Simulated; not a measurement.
A crystal relaxed with r2SCAN has space group P3m1 (No. 156) and a = 4.361 Å, c = 10.661 Å.

| atom | site | x | y | z |
| --- | --- | --- | --- | --- |
| Al | 1a | 0.0000 | 0.0000 | 0.0004 |
| Al | 1c | 0.6667 | 0.3333 | 0.6657 |
| Ga | 1b | 0.3333 | 0.6667 | 0.3335 |
| Xx | 1c | 0.6667 | 0.3333 | 0.9167 |
| Xx | 1b | 0.3333 | 0.6667 | 0.5827 |
| Xx | 1a | 0.0000 | 0.0000 | 0.2510 |

r2SCAN gives an indirect gap of 0.872 eV, from k = (-0.005, 0.003, 0) to Γ; the least direct gap is 0.873 eV at Γ. Least and direct gap differ so little that the kind isn't settled. With HSE06 the gap is 1.20 eV and direct, at Γ. Meshes: r2SCAN 12×12×4, HSE06 6×6×2. r2SCAN's ε∞ is 11.9 along x and y, 11.6 along z.

Question: Which element is Xx?
A. Sb
B. Ta
C. N
D. Nb

Answer: A. Xx is Sb: Al₂GaSb₃ as one 6-atom ordering (P3m1) on the zincblende lattice. Al is surrounded by 4 Sb at 2.67 Å; Al is surrounded by 4 Sb at 2.67–2.68 Å; Ga is surrounded by 4 Sb at 2.66–2.67 Å; Sb is surrounded by 4 Al at 2.67–2.68 Å; Sb is surrounded by 1 Ga at 2.66 Å and 3 Al at 2.67 Å; Sb is surrounded by 3 Ga at 2.67 Å and 1 Al at 2.67 Å.

(Calculated; spin-unpolarised; the phase may be known or hypothetical.)

Spin-orbit coupling is left out, which matters wherever the heavy atoms make up the band edges.

Where an edge lies off the special points, it is a point of the mesh or the k point where a search put PBE's edge or least direct gap, reused for the other functionals, whose own edges may lie a little apart.

Coordinates of k points refer to the reciprocal vectors of the primitive cell of the runs.

The meshes of the hybrids are coarse, so their gaps aren't converged to the digits shown.

Timing: 7 timed runs behind this (inputs of 6 atoms) took 3.8 s to 2.7 min of wall time each (median 8.7 s), on 4 threads of AMD EPYC 9R45 (Zen 5). For example: PBE relaxation, 3.8 s; PBE band structure, 7 s; r2SCAN relaxation, 8.5 s; r2SCAN single point, 8.7 s; HSE06 single point, 76 s. Launch command: `dft run input.yaml --threads 4 --pin off --max-ram 6451MiB --backend cpu --events-out ev --progress --plain --runs-dir out`. This isn't a like-for-like benchmark. The hosts were shared with other jobs. The program was a development build.
